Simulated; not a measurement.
**NbN under strain — electric field gradients**

The cell is a structure deposited in the COD, relaxed with PBE at fixed cell and then changed (z compressed by 3 %, ions relaxed).

```
CELL_PARAMETERS angstrom
2.96700 0.00000 0.00000
-1.48350 2.56950 0.00000
0.00000 0.00000 5.37186
ATOMIC_POSITIONS crystal
Nb 0.33333 0.66667 0.25000
Nb 0.66667 0.33333 0.75000
N 0.00000 0.00000 0.00000
N 0.00000 0.00000 0.50000
```

Atom numbers follow the list; atoms alike are taken as one site, whose name carries the number of the first.

Level of theory: DFT, PBE, plane waves and PAW, scalar-relativistic, collinear spin, 420 eV cutoff, Γ-centred 18×18×9 k-points, Fermi–Dirac smearing 0.05 eV. Start moments as typed (μB): 2 on each Nb, none on the rest.

Conventions: |V_zz| ≥ |V_yy| ≥ |V_xx|, η = (V_xx − V_yy)/V_zz, C_Q = eQV_zz/h. ν_Q = 3|C_Q|/[2I(2I − 1)].

93Nb: I = 9/2, Q = -320.0 mb; ¹⁴N: I = 1, Q = 20.44 mb. Quadrupole moments are those of Pyykkö's year-2017 table.

Task: Give the quadrupolar parameters of the distinct sites.

Result: 

| site | atoms (order as listed) | first shell | C_Q (MHz) | η | ν_Q (MHz) |
| --- | --- | --- | --- | --- | --- |
| Nb | 1, 2 | 6 N at 2.18 Å | -27.2 | 0.00 | 1.13 |
| N | 3, 4 | 6 Nb at 2.18 Å | -0.615 | 0.00 | 0.923 |

An axis of threefold or higher order runs through Nb and N, so V_zz lies along it and η is zero.

The run finds no gap above 0.1 eV (a metal, or nearly one), so the gradients can move by 10 % or more with the k-mesh. Without spin–orbit coupling (the program notes it for Nb) the gradients can shift by some per cent, and by up to a factor of two, as the program warns. At this changed cell the PBE pressure is 17 GPa. The start moments die out, and the run ends without spin.

The relaxation (1 step) took 17 s of wall time (17 s of CPU time) and 0.65 GiB at its peak, on 1 thread of AMD EPYC 9R14 (Zen 4) (x86_64; 16 cores open to the job, memory cap 3.0 GiB, no GPU), a shared host with a load of 0.5 a core.
